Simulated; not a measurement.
All numbers below come from an electronic-structure code, DFT PBE, scalar-relativistic, plane waves, PAW. All cells share a 420 eV cutoff and Γ-centred k meshes spaced at most about 0.3 Å⁻¹ (about 0.25 or finer for metals, 2π included). Spin is collinear.

Temperature and zero-point effects are left out.

Two forms of ReMoS₄ were relaxed alike.

A. (parallel moments up to 0.4 μB)

```cif
data_structure
_symmetry_space_group_name_H-M 'P-6m2'
_symmetry_Int_Tables_number 187
_cell_length_a 3.2265
_cell_length_b 3.2265
_cell_length_c 14.1033
_cell_angle_alpha 90.000
_cell_angle_beta 90.000
_cell_angle_gamma 120.000
_cell_volume 127.15
loop_
_atom_site_label
_atom_site_type_symbol
_atom_site_symmetry_multiplicity
_atom_site_Wyckoff_symbol
_atom_site_fract_x
_atom_site_fract_y
_atom_site_fract_z
_atom_site_occupancy
Re1 Re 1 f 0.66667 0.33333 0.50000 1
Mo1 Mo 1 c 0.33333 0.66667 0.00000 1
S1 S 2 g 0.00000 0.00000 0.39343 1
S2 S 2 i 0.66667 0.33333 0.89028 1
```

B. (parallel moments up to 0.4 μB)

```cif
data_structure
_symmetry_space_group_name_H-M 'P-6m2'
_symmetry_Int_Tables_number 187
_cell_length_a 3.2260
_cell_length_b 3.2260
_cell_length_c 13.9472
_cell_angle_alpha 90.000
_cell_angle_beta 90.000
_cell_angle_gamma 120.000
_cell_volume 125.70
loop_
_atom_site_label
_atom_site_type_symbol
_atom_site_symmetry_multiplicity
_atom_site_Wyckoff_symbol
_atom_site_fract_x
_atom_site_fract_y
_atom_site_fract_z
_atom_site_occupancy
Re1 Re 1 b 0.00000 0.00000 0.50000 1
Mo1 Mo 1 e 0.66667 0.33333 0.00000 1
S1 S 2 g 0.00000 0.00000 0.11098 1
S2 S 2 i 0.66667 0.33333 0.39220 1
```

Question: Which is lower in energy, and by how much?

Answer: They are level within the accuracy (under 1 meV/atom apart). A has space group P-6m2 (No. 187), 21.2 Å³/atom and no gap on its mesh; B has Re and Mo ordered on 2H molybdenite sites, space group P-6m2 (No. 187), 21.0 Å³/atom and no gap. Counting S atoms around Mo and Re (those within 1.25 times the shortest such distance or 1.15 times the sum of covalent radii), A and B both have Re 6, Mo 6. Both come from invented guesses.

The k mesh leaves some 4 meV/atom of noise in the energy of each metallic cell. Weakly bound directions are ill-defined at this level, which has no dispersion term (P-6m2 at 21.2 Å³/atom, P-6m2 at 21.0 Å³/atom), and this can change margins and order among such cells. These runs have no spin–orbit coupling, which can matter for Re. The magnetic state reached may not be the lowest. Cells relaxed within their symmetry can be saddle points. Some types were kept out of the candidates beforehand, so the set may lack a known form.
